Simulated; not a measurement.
The calculation used an electronic-structure code, DFT PBE, scalar-relativistic, plane waves, PAW. Settings: cutoff 420 eV, Γ-centred meshes spaced at most about 0.3 Å⁻¹, and about 0.25 Å⁻¹ or finer for metals (2π included), Gaussian smearing. No spin polarisation.

Each guess is relaxed in cell and atoms at zero pressure, on a coarse mesh first where it starts far from rest and then on a converged one. The steps can't lower the symmetry of the start, but it can rise. Energies are static (0 K, no zero-point motion).

Two unrelaxed guesses for Hf3F:

Guess 1.

```
Hf F
1.0
     3.01827    0.00000    0.00000
     0.00000    4.21978    0.00000
     0.00000    0.00000    5.91486
Hf F
3 1
Direct
  0.00000 0.00000 0.50000
  0.50000 0.50000 0.75392
  0.50000 0.50000 0.24608
  0.00000 0.00000 0.00000
```

Guess 2.

```
Hf F
1.0
     0.00000    3.53375    3.53375
     3.53375    0.00000    3.53375
     3.53375    3.53375    0.00000
Hf F
3 1
Direct
  0.25000 0.25000 0.25000
  0.75000 0.75000 0.75000
  0.50000 0.50000 0.50000
  0.00000 0.00000 0.00000
```

Task: Where do they end, and which end is lower?

Result: Guess 1 ends lower, by 0.72 eV/atom. Guess 1: Pmmm at 18.8 Å³/atom → P4/mmm at 19.1 Å³/atom; Guess 2: Fm-3m at 22.1 Å³/atom → Fm-3m (BiF3 (D0_3) type) at 20.0 Å³/atom. Counting Hf atoms around F (those within 1.25 times the shortest such distance or 1.15 times the sum of covalent radii, 1.27 where that leaves under three; a plus sign parts nearer from farther groups; the shortest distance is added where it exceeds 1.18 times the sum of covalent radii), the end of guess 1 has F 8 from 2.8 Å and the end of guess 2 has F 8+6 from 3.0 Å. End of guess 1. Conventional cell: a = 3.092 Å, c = 7.989 Å. Around Hf on a site of symmetry 4/mmm lie 12 Hf at 3.09–3.10 Å; Hf on a site of symmetry 4mm has 4 F at 2.83 Å, 8 Hf at 3.09–3.10 Å and 1 Hf at 3.58 Å; F has 8 Hf at 2.83 Å and 4 F at 3.09 Å. End of guess 2. Conventional cell: a = 6.836 Å. Hf on a site of symmetry -43m is surrounded by 4 F at 2.96 Å, 4 Hf at 2.96 Å and 6 Hf at 3.42 Å; Hf on a site of symmetry m-3m has 8 Hf at 2.96 Å and 6 F at 3.42 Å; F has 8 Hf at 2.96 Å and 6 Hf at 3.42 Å.

Ends held by symmetry can be saddle points. These runs have no spin–orbit coupling, which can matter for Hf. In P4/mmm, Fm-3m an odd number of electrons in the primitive cell allows no gap without spin; a larger cell or a magnetic state could open one. A magnetic state wasn't ruled out in cells without spin, among them P4/mmm, Fm-3m.
